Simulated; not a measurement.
**LaIr2Si2 in the ThCr2Si2-type structure**

The computed numbers are results of PBE, scalar-relativistic (no spin polarisation) in a plane-wave PAW code at 420 eV, Γ-centred 10×10×10 mesh, 0.05 eV Gaussian smearing; PAW files: the program's generated set soft_2.

```cif
data_structure
_symmetry_space_group_name_H-M 'P 1'
_symmetry_Int_Tables_number 1
_cell_length_a 5.9539
_cell_length_b 5.9539
_cell_length_c 5.9539
_cell_angle_alpha 139.295
_cell_angle_beta 139.295
_cell_angle_gamma 58.926
_cell_volume 88.91
loop_
_atom_site_label
_atom_site_type_symbol
_atom_site_fract_x
_atom_site_fract_y
_atom_site_fract_z
_atom_site_occupancy
La1 La 0.00000 0.00000 0.00000 1
Ir1 Ir 0.75000 0.25000 0.50000 1
Ir2 Ir 0.25000 0.75000 0.50000 1
Si1 Si 0.37236 0.37236 0.00000 1
Si2 Si 0.62764 0.62764 0.00000 1
```

The start was a prototype's sites filled with these elements; the Crystallography Open Database holds the compound in this structure.

Question: Which orbitals carry the states at the Fermi level, and how many states are there?

Answer: Within 0.1 eV of it: La 5d 34 %, Ir 5d 32 %, Si 3p 22 % (shares among the projected shells). The density of states at the Fermi level is about 2 states/eV per cell, averaged over 0.3 eV.

Density of states (tetrahedra, averaged over 0.3 eV; states/eV per cell of 5 atoms; energy in eV from the Fermi level):

```tsv
E (eV)	DOS
-5.80	2.4
-5.50	2.8
-5.20	3.5
-4.90	4.1
-4.60	4.4
-4.30	5.6
-4.00	7.4
-3.70	5.2
-3.40	5.0
-3.10	4.3
-2.80	5.7
-2.50	6.1
-2.20	4.4
-1.90	4.5
-1.60	2.2
-1.30	3.5
-1.00	1.8
-0.70	1.9
-0.40	2.1
-0.10	1.8
0.20	1.9
0.50	2.7
0.80	3.9
1.10	3.6
1.40	1.8
1.70	3.1
2.00	5.3
2.30	11.9
2.60	24.9
2.90	3.8
3.20	3.1
3.50	4.0
3.80	3.7
4.10	3.6
4.40	3.6
4.70	4.4
5.00	5.3
```

With 53 valence electrons in the calculation's cell and no magnetic order, the bands, two electrons each, can't all be full or empty: band theory demands a metal. (Only strong correlation, outside this picture, could make a Mott insulator of it.)

Spin–orbit coupling, which matters for such heavy elements, is left out. Spin polarisation wasn't tried. The relaxed cell is 4 % larger in volume than the cell of this structure in the Crystallography Open Database (17.18 Å³/atom, 1984).

Run time: a run of the PBE single point behind this (5 atoms in its input) took 82 s of wall time on 4 threads of AMD EPYC (Zen 3), with a peak memory of 0.97 GiB. Launch command: `dft run input.yaml --threads 4 --pin off --max-ram 8192MiB --backend cpu --events-out ev --progress --plain --runs-dir out`. The host was shared, so the time is rough. The program was a development build.
